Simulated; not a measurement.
The calculation used an electronic-structure code, DFT PBE, scalar-relativistic, plane waves, PAW. All cells share a 420 eV cutoff and Γ-centred k meshes spaced at most about 0.3 Å⁻¹ (about 0.25 or finer for metals, 2π included). No spin polarisation.

These are static total energies at zero pressure.

Question: Order these relaxed structures of La3LuO2 by energy, lowest first, with the energy over the lowest of them.
A.

```
CELL_PARAMETERS angstrom
7.03695 0.00000 0.00000
-3.51847 6.09417 0.00000
0.00000 0.00000 3.24976
ATOMIC_POSITIONS crystal
La 0.50000 0.00000 0.50000
La 0.50000 0.50000 0.50000
La 0.00000 0.50000 0.50000
Lu 0.00000 0.00000 0.00000
O 0.33333 0.66667 0.00000
O 0.66667 0.33333 0.00000
```

B.

```
CELL_PARAMETERS angstrom
4.41849 0.00000 0.00000
0.00000 4.41849 0.00000
0.00000 0.00000 9.21822
ATOMIC_POSITIONS crystal
La 0.50000 0.00000 0.93216
La 0.00000 0.50000 0.93216
La 0.00000 0.00000 0.34785
Lu 0.50000 0.50000 0.57584
O 0.50000 0.50000 0.36324
O 0.00000 0.00000 0.84874
```

Answer: A (0 meV/atom), B (491 meV/atom). Forms: A P6/mmm; B P4mm. Counting O atoms around La and Lu (those within 1.25 times the shortest such distance or 1.15 times the sum of covalent radii, 1.27 where that leaves under three; the shortest distance is added where it exceeds 1.18 times the sum of covalent radii; a slash parts the counts of unlike sites): A has La 4, Lu 6 from 4.1 Å; B has La 2/4, Lu 1. Both come from invented guesses. The lowest form computed isn't among them: it has space group P-3m1 (No. 164), 23.8 Å³/atom and lies 161 meV/atom below the best shown.

Cells relaxed within their symmetry can be saddle points. Some types were kept out of the candidates beforehand, so the set may lack a known form.
